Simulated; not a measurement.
# Sc started on a Sr site next to a Hf vacancy in cubic perovskite SrHfO3, 39 atoms, charge +1

Computed with DFT, PBEsol, PAW, plane waves.

Command:

```sh
dft run in.yaml --threads 8 --pin off --max-ram 118750MiB --runs-dir r --events-out ev --progress --plain --backend cuda --devices 0,
```

The input less its lattice and atoms (starting moments on atoms near the defect: 2 μB in all):

```yaml
crystal:
  symmetry: { detect: false }
kpoints:
  mp_grid: { grid: [1, 1, 1], shift: [0.25, 0.25, 0.25] }
hamiltonian:
  xc: pbesol
total_charge: 1
magnetization:
  spin_polarized: true
scf:
  occupations: { method: fermi_dirac, width: 0.01 }
relax:
  f_tol: 0.03
  max_steps: 80
  escape_saddle: false
  adjacent_minimum: "off"
output:
  forces: true
  eigenvalues: true
  populations: true
  charged_corrections: { epsilon: 26 }
```

Start:

```xyz
39
Lattice="8.2111 0.0000 0.0000 0.0000 8.2111 0.0000 0.0000 0.0000 8.2111" Properties=species:S:1:pos:R:3 pbc="T T T"
Sr    8.1844    0.0189    8.1778
Sr    0.0110    8.2023    4.1397
Sr    0.0041    4.1091    8.1988
Sr    0.0001    4.1009    4.0848
Sr    4.0885    0.0017    8.2108
Sr    4.0853    0.0026    4.1238
Sr    4.1016    4.1183    8.2064
Sc    4.0958    4.1078    4.0999
Hf    2.0609    2.0684    6.1763
Hf    2.0560    6.1777    1.9806
Hf    2.0453    6.1567    6.1786
Hf    6.1391    2.0287    2.0273
Hf    6.1768    2.0593    6.1997
Hf    6.1630    6.1415    2.0754
Hf    6.1430    6.1412    6.1504
O     2.0901    2.0549    8.2090
O     2.0661    2.0857    4.1004
O     2.0651    6.1346    0.0150
O     2.0359    6.1390    4.1087
O     6.1679    2.0559    0.0170
O     6.1614    2.0862    4.1203
O     6.1597    6.1956    0.0213
O     6.1347    6.1743    4.0797
O     8.2094    2.0731    2.0470
O     0.0120    2.0601    6.1713
O     0.0220    6.1435    2.0269
O     0.0123    6.1704    6.1529
O     4.1251    2.0524    2.0356
O     4.1016    2.0861    6.1571
O     4.1053    6.1101    2.0223
O     4.0939    6.1487    6.1583
O     2.0595    0.0004    2.0925
O     2.0014    8.2024    6.0884
O     2.0118    4.1000    2.0588
O     2.0483    4.1170    6.1811
O     6.1214    8.1899    2.0788
O     6.1364    0.0262    6.1712
O     6.1368    4.0925    2.0407
O     6.0859    4.0955    6.1591
```

Steps:

| step | energy less the first (eV) | largest force component (eV/Å) |
| --- | --- | --- |
| start | 0.000 | 1.957 |
| 1 | -1.256 | 1.060 |
| 2 | -2.042 | 1.754 |
| 3 | -2.919 | 1.716 |
| 4 | -3.590 | 1.411 |
| 5 | -4.008 | 0.932 |
| 6 | -4.326 | 0.645 |
| 7 | -4.702 | 0.402 |
| 8 | -5.130 | 0.339 |
| 9 | -5.448 | 0.500 |
| 10 | -5.725 | 0.253 |
| 11 | -5.831 | 0.163 |
| 12 | -5.871 | 0.128 |
| 13 | -5.903 | 0.106 |
| 14 | -5.954 | 0.088 |
| 15 | -5.988 | 0.161 |
| 16 | -6.014 | 0.107 |
| 17 | -6.020 | 0.133 |
| 18 | -6.032 | 0.146 |
| 19 | -6.051 | 0.066 |
| 20 | -6.054 | 0.045 |
| 21 | -6.054 | 0.045 |
| 22 | -6.055 | 0.018 |
| 23 | -6.055 | 0.018 |

A structure on the way, about -2.04 eV from the start:

```xyz
39
Lattice="8.2111 0.0000 0.0000 0.0000 8.2111 0.0000 0.0000 0.0000 8.2111" Properties=species:S:1:pos:R:3 pbc="T T T"
Sr    0.0602    0.0990    0.0732
Sr    0.1179    0.0915    4.0333
Sr    0.0991    4.0091    0.1070
Sr    0.1219    3.9913    3.9790
Sr    4.0248    0.1046    0.1047
Sr    3.9993    0.1055    4.0204
Sr    4.0170    4.0161    0.0892
Sc    3.8767    3.8336    3.9219
Hf    2.0644    2.0757    6.1535
Hf    2.0501    6.1442    2.0372
Hf    2.0412    6.1625    6.1455
Hf    6.1280    2.0609    2.0599
Hf    6.1607    2.0618    6.1590
Hf    6.1522    6.1586    2.0631
Hf    6.1423    6.1612    6.1637
O     2.0803    2.0411    8.1477
O     2.2098    2.2517    4.1346
O     2.0726    6.1388    8.2089
O     2.1147    6.0544    4.1037
O     6.1511    2.0655    0.0035
O     6.1022    2.1495    4.1126
O     6.1491    6.1843    0.0030
O     6.1013    6.1261    4.1064
O     8.1494    2.0617    2.0519
O     8.2093    2.0824    6.1517
O     8.2060    6.1222    2.0518
O     8.2013    6.1539    6.1493
O     4.1289    2.1748    2.1572
O     4.1064    2.1162    6.0981
O     4.1000    6.0496    2.0909
O     4.0929    6.1289    6.1156
O     2.0679    8.1376    2.0886
O     2.0337    0.0098    6.0860
O     2.1145    4.1091    2.1484
O     2.0858    4.1185    6.1356
O     6.1154    0.0078    2.0834
O     6.1291    0.0165    6.1527
O     6.1043    4.1142    2.0954
O     6.0594    4.1171    6.1231
```

End:

```
Sr Sc Hf O
1.0
     8.21113    0.00000    0.00000
     0.00000    8.21113    0.00000
     0.00000    0.00000    8.21113
Sr Sc Hf O
7 1 7 24
Direct
  0.99726 0.99977 0.01661
  0.02145 0.99082 0.49386
  0.01284 0.47361 0.00698
  0.01950 0.47227 0.46602
  0.46385 0.04136 0.03265
  0.49758 0.01404 0.51608
  0.50269 0.52135 0.98111
  0.44697 0.43349 0.38236
  0.24876 0.25828 0.74775
  0.25753 0.74795 0.25774
  0.24899 0.75150 0.75363
  0.74878 0.24683 0.24578
  0.74407 0.25943 0.74335
  0.75026 0.74251 0.25849
  0.75790 0.75595 0.75126
  0.19805 0.21350 0.98417
  0.29275 0.30015 0.50976
  0.29157 0.78075 0.00846
  0.21253 0.71950 0.50851
  0.78708 0.22716 0.99421
  0.66821 0.29288 0.48850
  0.71842 0.77361 0.00766
  0.80245 0.73762 0.50479
  0.98099 0.20603 0.29168
  0.99456 0.26531 0.69348
  0.00392 0.77962 0.23191
  0.00394 0.77059 0.80350
  0.50830 0.30178 0.19215
  0.49704 0.24344 0.79600
  0.50479 0.67346 0.29537
  0.50324 0.76311 0.73363
  0.29333 0.98216 0.29404
  0.24835 0.00509 0.71132
  0.23647 0.49947 0.24075
  0.24689 0.50520 0.80026
  0.69771 0.99568 0.26884
  0.75608 0.00904 0.71270
  0.79997 0.49729 0.22889
  0.75711 0.50702 0.79120
```

Self-consistency was reached.

Time: 34 s of wall time on one NVIDIA GB300 with 8 processor threads, on a host shared with other runs; peak host memory 2 GiB.

(1) How much energy did the relaxation gain, and which atom moved most?

The moment started at 2 μB and ended at 4.0 μB; no other spin state is shown. The one k point has no symmetry partners, which can distort the end along one axis.

## Answers

(1) 6.05 eV in 23 steps, from a start with small random displacements (the gain also holds any tilting of the ideal host); atom 8 (Sc) moved 1.18 Å, the median atom 0.37 Å (drift of the whole cell removed).
